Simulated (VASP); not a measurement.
SnGeTe3:

```
CELL_PARAMETERS angstrom
4.19053 0.01572 -0.00324
-4.16331 7.24759 -0.00743
-0.00802 -0.01524 10.52344
ATOMIC_POSITIONS crystal
Sn 0.02380 0.01902 0.37296
Sn 0.95958 0.46902 0.37248
Ge 0.33581 0.33929 0.97605
Ge 0.32502 0.82551 0.96659
Te 0.32978 0.33341 0.54142
Te 0.27500 0.81481 0.54740
Te 0.64653 0.17356 0.19146
Te 0.74324 0.67599 0.17058
Te 0.93305 0.99732 0.82474
Te 0.96883 0.49354 0.82579
```

The cell was built by a generator and needn't be a form met in nature.

| Property | Result |
| --- | --- |
| Program | VASP 6.6.1 |
| Task | relaxation of cell and atoms |
| Functional | PBE |
| Potentials or basis | VASP PAW PBE potentials, release 64 (Sn_d, Ge_d, Te) |
| Cutoff | 520 eV |
| k mesh | 6 × 6 × 3 |
| Occupations | gaussian, width 0.15 eV |
| Spin | no spin polarisation |

At the start: pressure -0.7 GPa; volume 32.03 Å³/atom.

Question: How do energy, volume and symmetry change on relaxing?

Answer: Over 38 steps the energy falls by 69.9 meV/atom and the volume is 30.58 Å³/atom (-4.5 %); space group Pm (No. 6, to 0.05 Å).

The path:
```csv
step,energy change (eV),largest force (eV/Å),pressure (GPa),volume (Å³)
1,0.0000,1.2309,-0.74,320.30
2,-0.2823,0.8196,-0.33,313.43
3,-0.4012,0.6254,0.64,305.31
4,-0.5372,0.5381,-0.09,308.41
5,-0.5731,0.4814,-0.59,310.78
6,-0.6310,0.3847,0.27,304.66
7,-0.6348,0.3690,0.55,302.87
8,-0.6709,0.1664,-0.03,305.80
9,-0.6723,0.1655,-0.11,306.37
10,-0.6835,0.1476,0.04,305.32
11,-0.6863,0.1437,0.14,304.72
12,-0.6867,0.1390,0.15,304.43
13,-0.6920,0.0783,-0.06,306.08
14,-0.6921,0.0868,-0.15,306.30
15,-0.6941,0.0966,0.12,304.96
16,-0.6942,0.0906,0.08,305.16
17,-0.6964,0.0519,0.15,305.60
18,-0.6972,0.0518,0.11,306.07
19,-0.6961,0.0550,-0.20,308.40
20,-0.6971,0.0554,0.06,307.49
21,-0.6967,0.0494,-0.38,307.96
22,-0.6970,0.0537,-0.14,307.64
23,-0.6970,0.0572,-0.21,307.60
24,-0.6971,0.0559,-0.16,307.54
25,-0.6972,0.0489,-0.07,304.74
26,-0.6948,0.0766,0.71,303.66
27,-0.6971,0.0529,0.06,304.65
28,-0.6986,0.0363,-0.01,305.73
29,-0.6986,0.0330,0.09,305.68
30,-0.6986,0.0343,0.09,305.71
31,-0.6982,0.0520,-0.32,307.26
32,-0.6987,0.0467,-0.08,306.39
33,-0.6987,0.0461,0.02,306.19
34,-0.6987,0.0387,-0.07,306.29
35,-0.6987,0.0426,0.00,306.24
36,-0.6987,0.0380,-0.01,306.26
37,-0.6987,0.0379,-0.04,306.27
38,-0.6990,0.0208,0.12,305.84
```

Final structure:
```cif
data_structure
_symmetry_space_group_name_H-M 'P 1'
_symmetry_Int_Tables_number 1
_cell_length_a 4.2071
_cell_length_b 8.3716
_cell_length_c 10.0372
_cell_angle_alpha 90.076
_cell_angle_beta 90.135
_cell_angle_gamma 120.097
_cell_volume 305.84
loop_
_atom_site_label
_atom_site_type_symbol
_atom_site_fract_x
_atom_site_fract_y
_atom_site_fract_z
_atom_site_occupancy
Sn1 Sn 0.98738 0.99677 0.36771 1
Sn2 Sn 0.99170 0.49695 0.36572 1
Ge1 Ge 0.31869 0.33204 0.97946 1
Ge2 Ge 0.32054 0.83263 0.97758 1
Te1 Te 0.32664 0.33172 0.54084 1
Te2 Te 0.32128 0.83014 0.54128 1
Te3 Te 0.65197 0.16270 0.17928 1
Te4 Te 0.65516 0.66404 0.17834 1
Te5 Te 0.98436 0.99777 0.82907 1
Te6 Te 0.98291 0.49672 0.83018 1
```

Time and hardware: the PBE cell relaxation behind this (10 atoms in its input) took 14 min of wall time on 8 MPI ranks of Intel Xeon Platinum 8559C (Emerald Rapids). The command was `mpirun -np 8 vasp_std > vasp.out`. The host was shared, so the time is rough.
